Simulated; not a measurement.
## Migration barriers of interstitials in zincblende crystals

Calculated with an electronic-structure code (density functional theory, PAW, plane waves); no spin–orbit coupling unless a column names it. Nudged elastic band with a climbing image, PBEsol, fixed supercells of 65 atoms, the single k point (¼, ¼, ¼) without its symmetry partners, no charge corrections. The last column is HSE06 on the PBEsol first end and highest image.

```
crystal  atom that jumps  cell charge  moment (μB)  jump of the moving atom (Å)  barrier forward (eV)  barrier back (eV)  HSE06 forward (eV)
   BeSe               Au           +1  0 (no spin)                         2.98                  0.15               0.26                0.06
   CuCl               Li           +1  0 (no spin)                         2.49                  0.22               0.30                0.45
   GaAs               Li           +1  0 (no spin)                         2.45                  0.50               0.41                   –
    GaP               Mg           +2  0 (no spin)                         2.35                  0.83               0.97                0.87
    HgS               Na           +1  0 (no spin)                         2.44                  0.39               0.30                0.43
    InP                K           +1  0 (no spin)                         2.55                     ?                  ?                   ?
   SiGe               Na           +1  0 (no spin)                         2.41                  1.03               1.02                1.11
    ZnS               Li           +1  0 (no spin)                         2.32                  0.57               0.34                0.62
    ZnS               Mg           +2  0 (no spin)                         2.32                  0.83               0.75                0.94
   ZnSe               Ag           +1  0 (no spin)                         2.47                  0.24               0.38                0.28
```

Task: Estimate the barrier for the jump of K in InP (interstitial, charge +1).

Result: The run gave 1.21 eV forward and 1.07 eV back, HSE06 1.33 eV forward.

Task: With an assumed attempt frequency of 10¹³ per second, and taking the larger of each row's two barriers, how often does the easiest jump occur at 300 K and at 1000 K?

Result: Au in BeSe (q = +1), 0.26 eV: 10¹³·exp(−0.26/0.02585) ≈ 4e+08 and 10¹³·exp(−0.26/0.08617) ≈ 5e+11 per second.

Each band follows one chosen jump, which needn't be the easiest path; unequal barriers mean that the two ends are different sites or relaxed differently. The one k point singles out an axis, so ends can be distorted along it. These are migration barriers alone; diffusion also needs the defect to form.

Potassium in InP has the highest barrier of the set, probably because a large closed-shell ion must force apart the ring of host atoms between neighbouring interstitial sites. Size alone does not order the rows, however: Ag in ZnSe and Au in BeSe move easily, which suggests that their polarisable d shells and d–s mixing stabilise the tight passage. ZnS gives the cleanest comparison, since Li⁺ and Mg²⁺ are similar in size and jump equally far, yet Mg faces the higher barrier in both directions. This points to charge, through stronger electrostatic binding and a greater polarisation of the lattice. The nearly equal barriers for Na in SiGe fit the weak polarity of that host, where the two kinds of tetrahedral site differ little.

For Au in BeSe, HSE06 lowers the forward barrier from 0.15 to 0.06 eV, whereas it raises every other one computed. Rapid hopping is plausible there, but at 1000 K such shallow barriers strain the picture of separate, thermally activated jumps behind the quoted rate.

Run times: 10 timed runs behind this (PBEsol path search; inputs of 65 atoms) needed 24 to 80 s of wall time each (median 33 s), on one NVIDIA GB200 or GB300 or H100 GPU, with 4 to 8 threads of AMD EPYC 7R13 or Arm Neoverse V2. Launch command of the longest: `dft run in.yaml --threads 4 --pin off --max-ram 42750MiB --runs-dir r --events-out ev --progress --plain --backend cuda --devices 0, --max-vram 37GiB`. The machines were shared, and the program was a development build.
